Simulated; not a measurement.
The calculation used DFT PBE, scalar-relativistic, plane waves, PAW. Settings: cutoff 420 eV, Γ-centred meshes spaced at most about 0.3 Å⁻¹, and about 0.25 Å⁻¹ or finer for metals (2π included), Gaussian smearing. No spin polarisation.

All energies are static (0 K, no zero-point motion).

Two forms of Si₂As were relaxed alike.

A. Space group I4_1/amd (No. 141), tetragonal, a = 4.834 Å, c = 8.729 Å. Around Si lie 3 Si at 2.44–2.52 Å, 2 As at 2.59 Å and 1 As at 3.10 Å; As has 4 Si at 2.59 Å.

B. Space group R-3m (No. 166), trigonal, a = 3.661 Å, c = 15.777 Å. Around Si lie 1 Si at 2.34 Å and 3 As at 2.57 Å; As is surrounded by 6 Si at 2.57 Å.

Problem. Which would you expect to be lower, and how large is the difference?

Solution. A is lower, by 250 meV/atom. A has space group I4_1/amd (No. 141), 17.0 Å³/atom and no gap on its mesh; B has space group R-3m (No. 166), 20.4 Å³/atom and no gap. Counting As atoms around Si (those within 1.25 times the shortest such distance or 1.15 times the sum of covalent radii; a plus sign parts nearer from farther groups), A has Si 2+1 and B has Si 3. A holds Si–Si bonds in all directions (shortest 2.44 Å); B holds Si–Si pairs (shortest 2.34 Å). The denser one is the lower, and pressure would at first widen the difference. Even the lower one lies +0.25 eV/atom against the reference forms of the elements (uncorrected), so neither is stable at this level. Both come from invented guesses.

In R-3m an odd number of electrons in the primitive cell allows no gap without spin; a larger cell or a magnetic state could open one. Cells relaxed within their symmetry can be saddle points.
